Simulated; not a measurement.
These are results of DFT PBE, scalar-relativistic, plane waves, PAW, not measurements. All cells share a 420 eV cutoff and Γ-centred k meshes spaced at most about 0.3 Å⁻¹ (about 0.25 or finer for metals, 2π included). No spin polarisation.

Each guess is relaxed in cell and atoms at zero pressure, on a coarse mesh first where it starts far from rest and then on a converged one. The steps can't lower the symmetry of the start, but it can rise. Energies are static (0 K, no zero-point motion).

Two unrelaxed guesses for AlInSbN2:

A.

Space group P3m1 (No. 156). a = 4.029 Å, b = 4.029 Å, c = 6.509 Å, α = 90.00°, β = 90.00°, γ = 120.00°
| atom | site | symmetry | x | y | z |
| --- | --- | --- | --- | --- | --- |
| Al | 1a | 3m. | 0.0000 | 0.0000 | 0.3766 |
| In | 1b | 3m. | 0.3333 | 0.6667 | 0.9841 |
| Sb | 1c | 3m. | 0.6667 | 0.3333 | 0.6336 |
| N | 1c | 3m. | 0.6667 | 0.3333 | 0.2403 |
| N | 1a | 3m. | 0.0000 | 0.0000 | 0.7654 |

B.

Space group Pmm2 (No. 25). a = 3.080 Å, b = 4.629 Å, c = 7.204 Å, α = 90.00°, β = 90.00°, γ = 90.00°
```csv
atom,site,symmetry,x,y,z
Al,1b,mm2,0.0000,0.5000,0.4639
In,1a,mm2,0.0000,0.0000,0.4493
Sb,1b,mm2,0.0000,0.5000,0.7222
N,1a,mm2,0.0000,0.0000,0.1542
N,1a,mm2,0.0000,0.0000,0.9162
```

Task: Which guess leads to the lower structure, and by how much?

Result: A ends lower, by 0.44 eV/atom. A: P3m1 at 18.3 Å³/atom → P3m1 at 16.7 Å³/atom; B: Pmm2 at 20.5 Å³/atom → Pmm2 at 34.8 Å³/atom. The shortest distance is 1.90 Å (Al–N) in the end of A and 1.10 Å (N–N) in the end of B. The end of B holds Sb–Sb chains (shortest 2.93 Å) and N–N pairs as short as in free N₂ molecules (shortest 1.10 Å); in the end of A the shortest Sb–Sb distance is 3.20 Å, near bonding range too and the shortest N–N distance is 3.06 Å. End of A. Conventional cell: a = 3.197 Å, c = 9.416 Å. Around Al lie 4 N at 1.90–1.97 Å, 6 Al at 3.20 Å and 3 In at 3.39 Å; In is surrounded by 3 N at 3.02 Å, 6 In at 3.20 Å and 3 Al at 3.39 Å; Sb is surrounded by 3 N at 2.19 Å; N on its first site has 3 Al at 1.90 Å and 3 In at 3.02 Å; 1 more site not described. End of B. Conventional cell: a = 2.926 Å, b = 5.358 Å, c = 11.091 Å. Al is surrounded by 1 Sb at 2.88 Å, 2 Al at 2.93 Å and 2 In at 2.94 Å; In has 2 In at 2.93 Å, 2 Al at 2.94 Å and 2 Sb at 3.15 Å; around Sb lie 1 Al at 2.88 Å, 2 Sb at 2.93 Å and 2 In at 3.15 Å; around N on its first site lies 1 N at 1.10 Å; 1 more site not described.

Ends held by symmetry can be saddle points. Weakly bound directions are ill-defined at this level, which has no dispersion term (P3m1, Pmm2), and this can change margins and order among such cells. Spin–orbit coupling, which can matter for Sb, is left out. In P3m1, Pmm2 an odd number of electrons in the primitive cell allows no gap without spin; a larger cell or a magnetic state could open one.
